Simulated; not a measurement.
Structure: Mo₃WSe₈ on the sites of the 2H bulk structure (relaxed group Pmm2), at its r2SCAN+rVV10 minimum. Space group Pmm2 (No. 25), orthorhombic; conventional cell a = 3.304 Å, b = 13.105 Å, c = 5.724 Å, 20.65 Å³ an atom. Mo is surrounded by 6 Se at 2.53 Å; Se is surrounded by 3 Mo at 2.53 Å; Se is surrounded by 1 W at 2.52 Å and 2 Mo at 2.53 Å; W is surrounded by 6 Se at 2.52–2.53 Å; Se is surrounded by 2 W at 2.53 Å and 1 Mo at 2.53 Å.

3 runs of a plane-wave code on this cell differ in the functional (and in the settings that go with it). Levels are in eV from each run's valence top; v1 is the last filled band, c1 the first empty one.

Run A, mean stress -1.7 GPa (compression positive):
```tsv
point	v2	v1	c1	c2
Γ	-1.11	0.00	2.08	2.41
X	-0.84	-0.77	1.72	1.77
S	-0.89	-0.80	1.94	1.96
Y	-0.27	-0.19	2.08	2.41
```

Run B, mean stress +2.8 GPa (compression positive):
```tsv
point	v2	v1	c1	c2
Γ	-0.93	0.00	1.51	1.80
X	-0.76	-0.72	1.24	1.28
S	-0.81	-0.75	1.44	1.46
Y	-0.22	-0.16	1.51	1.80
```

Run C, mean stress +1.3 GPa (compression positive):
```tsv
point	v2	v1	c1	c2
Γ	-1.02	0.00	1.60	1.91
X	-0.82	-0.76	1.33	1.38
S	-0.86	-0.79	1.53	1.55
Y	-0.25	-0.18	1.60	1.91
```

Question: Match the runs to PBE, r2SCAN, HSE06.

Answer: A is HSE06, B is PBE, C is r2SCAN. In order of the gap: PBE 0.90, r2SCAN 1.02, HSE06 1.40 eV.

Simulation only: spin-unpolarised, and no claim that this is the phase found in nature.

Spin-orbit coupling is left out, which matters wherever the heavy atoms make up the band edges.

The stress of a hybrid is loosely converged in these runs.

The meshes of the hybrids are coarse, so their gaps aren't converged to the digits shown.

Timing: 5 timed runs behind this (inputs of 12 atoms) needed 7.8 s to 2.4 min of wall time each (median 14 s), on one NVIDIA H100 GPU, with 2 threads of AMD EPYC 7R13 (Zen 3). For example: PBE band structure, 7.8 s; r2SCAN single point, 11 s; r2SCAN+rVV10 relaxation, 44 s; HSE06 single point, 2.4 min. This isn't a like-for-like benchmark. The hosts were shared, and the program was a development build.
